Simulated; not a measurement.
# Be started on an O site next to O started in the widest void in rutile TiO2, 73 atoms, charge +2

All numbers come from an electronic-structure code (PAW, plane waves, no spin–orbit coupling) at the single k point (¼, ¼, ¼) without its symmetry partners. The atoms were relaxed with PBEsol in a fixed cell; other functionals are single points on those atoms unless said otherwise. The valence top and gap of the host come from its small cell on a dense mesh, with the band extrema sought between the mesh points, lined up by the mean potential, PBEsol gap 1.87 eV, HSE06 gap 3.40 eV, r²SCAN gap 2.24 eV. The charge correction uses an assumed dielectric constant of 100.

Relaxed structure:

```yaml
crystal:
  lattice:
    - [9.18283, 0.00000, 0.00000]
    - [0.00000, 9.18283, 0.00000]
    - [0.00000, 0.00000, 8.81661]
  atoms:
    - { symbol: Ti, position: [0.00403, 0.01031, 0.00062] }
    - { symbol: Ti, position: [0.99711, 0.00265, 0.33300] }
    - { symbol: Ti, position: [0.00388, 0.99167, 0.67324] }
    - { symbol: Ti, position: [0.00331, 0.49709, 0.00083] }
    - { symbol: Ti, position: [0.00992, 0.50430, 0.33370] }
    - { symbol: Ti, position: [0.00416, 0.51545, 0.67336] }
    - { symbol: Ti, position: [0.49924, 0.00759, 0.00265] }
    - { symbol: Ti, position: [0.50829, 0.98125, 0.33129] }
    - { symbol: Ti, position: [0.50718, 0.00734, 0.66940] }
    - { symbol: Ti, position: [0.50806, 0.49987, 0.00264] }
    - { symbol: Ti, position: [0.49879, 0.52586, 0.33173] }
    - { symbol: Ti, position: [0.50101, 0.49978, 0.66928] }
    - { symbol: Ti, position: [0.25683, 0.24971, 0.16886] }
    - { symbol: Ti, position: [0.23209, 0.24908, 0.50697] }
    - { symbol: Ti, position: [0.25662, 0.25830, 0.83582] }
    - { symbol: Ti, position: [0.24195, 0.75456, 0.16473] }
    - { symbol: Ti, position: [0.25125, 0.75928, 0.50425] }
    - { symbol: Ti, position: [0.26243, 0.75291, 0.83691] }
    - { symbol: Ti, position: [0.74991, 0.25784, 0.16898] }
    - { symbol: Ti, position: [0.77573, 0.25766, 0.50730] }
    - { symbol: Ti, position: [0.75115, 0.24917, 0.83603] }
    - { symbol: Ti, position: [0.76506, 0.75238, 0.16476] }
    - { symbol: Ti, position: [0.75601, 0.74808, 0.50434] }
    - { symbol: Ti, position: [0.74572, 0.75447, 0.83700] }
    - { symbol: O, position: [0.15604, 0.15611, 0.00456] }
    - { symbol: O, position: [0.15444, 0.15561, 0.33496] }
    - { symbol: O, position: [0.15569, 0.15252, 0.67181] }
    - { symbol: O, position: [0.15631, 0.65635, 0.00084] }
    - { symbol: O, position: [0.15545, 0.65672, 0.33655] }
    - { symbol: O, position: [0.15634, 0.65786, 0.66905] }
    - { symbol: O, position: [0.65429, 0.15729, 0.00338] }
    - { symbol: O, position: [0.64012, 0.16721, 0.33911] }
    - { symbol: O, position: [0.66083, 0.15469, 0.66981] }
    - { symbol: O, position: [0.65560, 0.65643, 0.00284] }
    - { symbol: O, position: [0.65535, 0.65710, 0.33586] }
    - { symbol: O, position: [0.65669, 0.65087, 0.66782] }
    - { symbol: O, position: [0.35357, 0.34960, 0.00337] }
    - { symbol: O, position: [0.36720, 0.34001, 0.33912] }
    - { symbol: O, position: [0.34695, 0.35233, 0.66973] }
    - { symbol: O, position: [0.35130, 0.85129, 0.00295] }
    - { symbol: O, position: [0.35210, 0.84968, 0.33588] }
    - { symbol: O, position: [0.35122, 0.85566, 0.66777] }
    - { symbol: O, position: [0.85167, 0.35091, 0.00481] }
    - { symbol: O, position: [0.85338, 0.35107, 0.33504] }
    - { symbol: O, position: [0.85167, 0.35479, 0.67190] }
    - { symbol: O, position: [0.85158, 0.85021, 0.00083] }
    - { symbol: O, position: [0.85185, 0.85033, 0.33674] }
    - { symbol: O, position: [0.85076, 0.84961, 0.66911] }
    - { symbol: O, position: [0.10652, 0.40645, 0.17126] }
    - { symbol: O, position: [0.10175, 0.40640, 0.50260] }
    - { symbol: O, position: [0.10076, 0.40533, 0.83553] }
    - { symbol: O, position: [0.09991, 0.90651, 0.16978] }
    - { symbol: O, position: [0.10141, 0.90612, 0.50207] }
    - { symbol: O, position: [0.10001, 0.90531, 0.83799] }
    - { symbol: O, position: [0.60300, 0.41048, 0.16938] }
    - { symbol: O, position: [0.60102, 0.40471, 0.83543] }
    - { symbol: O, position: [0.60493, 0.90609, 0.16650] }
    - { symbol: O, position: [0.60090, 0.90411, 0.50404] }
    - { symbol: O, position: [0.60162, 0.90660, 0.83429] }
    - { symbol: O, position: [0.40462, 0.09662, 0.16981] }
    - { symbol: O, position: [0.41787, 0.11815, 0.49936] }
    - { symbol: O, position: [0.40633, 0.10218, 0.83518] }
    - { symbol: O, position: [0.40256, 0.60096, 0.16660] }
    - { symbol: O, position: [0.40629, 0.60265, 0.50411] }
    - { symbol: O, position: [0.40594, 0.60060, 0.83399] }
    - { symbol: O, position: [0.90089, 0.10046, 0.17112] }
    - { symbol: O, position: [0.90598, 0.10078, 0.50260] }
    - { symbol: O, position: [0.90679, 0.10172, 0.83567] }
    - { symbol: O, position: [0.90737, 0.60049, 0.16962] }
    - { symbol: O, position: [0.90622, 0.60103, 0.50201] }
    - { symbol: O, position: [0.90733, 0.60158, 0.83807] }
    - { symbol: O, position: [0.58979, 0.38926, 0.49918] }
    - { symbol: Be, position: [0.50372, 0.25362, 0.41842] }
```

Chemical potentials μ are those of reference phases of the elements at zero temperature by the same functional (the usual solids, diamond for C, grey Sn, and the molecules H2, N2, O2, F2, Cl2, Br2 and S8).

| functional | E(defect) − E(host) − Σ nμ + q·E_VBM (eV) | monopole (eV) | alignment (eV) | formation energy at E_F = VBM (eV) | moment (μB) | wall time, shared host |
| --- | --- | --- | --- | --- | --- | --- |
| PBEsol | -6.29 | 0.09 | 0.20 | -6.00 | 0 (no spin) | 24 s on NVIDIA H100 (relaxation) |
| HSE06 | -8.42 | 0.09 | 0.21 | -8.12 | 0 (no spin) | 39 s on NVIDIA H100 |
| r²SCAN | -6.90 | 0.09 | 0.20 | -6.61 | 0 (no spin) | 9.1 s on NVIDIA H100 |

HSE06 one-electron levels near the gap (the ten most localised at most), from the host's valence top, not corrected for the charge's images:

| level (eV) | spin | filling | atoms sharing it | element of the atom with most weight |
| --- | --- | --- | --- | --- |
| -0.24 | both | 2.00 | 46.7 | spread |
| 3.61 | both | 0.00 | 31.0 | spread |
| 3.64 | both | 0.00 | 28.4 | spread |
| 3.68 | both | 0.00 | 26.1 | spread |
| 3.69 | both | 0.00 | 26.8 | spread |

r²SCAN one-electron levels near the gap (the ten most localised at most), from the host's valence top, not corrected for the charge's images:

```
level (eV)  spin  filling  atoms sharing it  element of the atom with most weight
     -0.24  both     2.00              47.4                                spread
      2.44  both     0.00              29.5                                spread
      2.46  both     0.00              26.9                                spread
      2.49  both     0.00              19.8                                    Ti
      2.50  both     0.00              21.5                                    Ti
```

All elements are taken at their own reference at once; growth conditions shift these energies, within the limits that competing phases set.

One k point and a cell of this size can leave errors of several tenths of an eV in such numbers.
